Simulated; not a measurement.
Level of theory: DFT PBE+D3(BJ), scalar-relativistic, plane waves, PAW. All cells share a 420 eV cutoff and Γ-centred k meshes spaced at most about 0.3 Å⁻¹ (about 0.25 or finer for metals, 2π included). No spin polarisation.

Each guess is relaxed in cell and atoms at zero pressure, on a coarse mesh first where it starts far from rest and then on a converged one. The steps can't lower the symmetry of the start, but it can rise. Energies are static (0 K, no zero-point motion).

Two unrelaxed guesses for H4SO:

Guess 1.

```
CELL_PARAMETERS angstrom
3.10604 0.00000 0.00000
0.00000 3.10604 0.00000
0.00000 0.00000 5.34336
ATOMIC_POSITIONS crystal
H 0.50000 0.50000 0.78163
H 0.50000 0.50000 0.21837
H 0.50000 0.00000 0.50000
H 0.00000 0.50000 0.50000
S 0.00000 0.00000 0.00000
O 0.50000 0.50000 0.50000
```

Guess 2.

```
CELL_PARAMETERS angstrom
4.48113 0.00000 0.00000
0.00000 4.48113 0.00000
0.00000 0.00000 3.22784
ATOMIC_POSITIONS crystal
H 0.71336 0.00000 0.00000
H 0.28664 0.00000 0.00000
H 0.00000 0.71336 0.00000
H 0.00000 0.28664 0.00000
S 0.50000 0.50000 0.00000
O 0.00000 0.00000 0.00000
```

Task: Do they relax into the same structure? If not, which is lower?

Result: No. Guess 2 ends lower, by 51 meV/atom. Guess 1: P4/mmm at 8.6 Å³/atom → P4/mmm at 7.3 Å³/atom; Guess 2: P4/mmm at 10.8 Å³/atom → P4/mmm at 7.5 Å³/atom. Counting H or S atoms around O (for each partner element, those within 1.25 times its shortest distance or 1.15 times the sum of covalent radii, where it is the nearest in units of that sum or under 1.3), the end of guess 1 and the end of guess 2 both have O 4. End of guess 1. Conventional cell: a = 2.518 Å, c = 6.891 Å. Around H on a site of symmetry 4mm lie 1 H at 1.71 Å and 4 S at 1.97 Å; S has 8 H at 1.97 Å and 4 S at 2.52 Å; O is surrounded by 4 H at 1.26 Å; 1 more site not described. End of guess 2. Conventional cell: a = 3.936 Å, c = 2.891 Å. H is surrounded by 1 O at 1.17 Å, 3 H at 1.60–1.65 Å and 2 S at 2.12 Å; S has 8 H at 2.12 Å; O has 4 H at 1.17 Å.

Ends held by symmetry can be saddle points. Even the lowest of the cells shown lies +0.21 eV/atom against the elements. With hydrogen, zero-point motion can shift such differences by 10 meV/atom or more. Some types were kept out of the candidates beforehand, so the set may lack a known form.
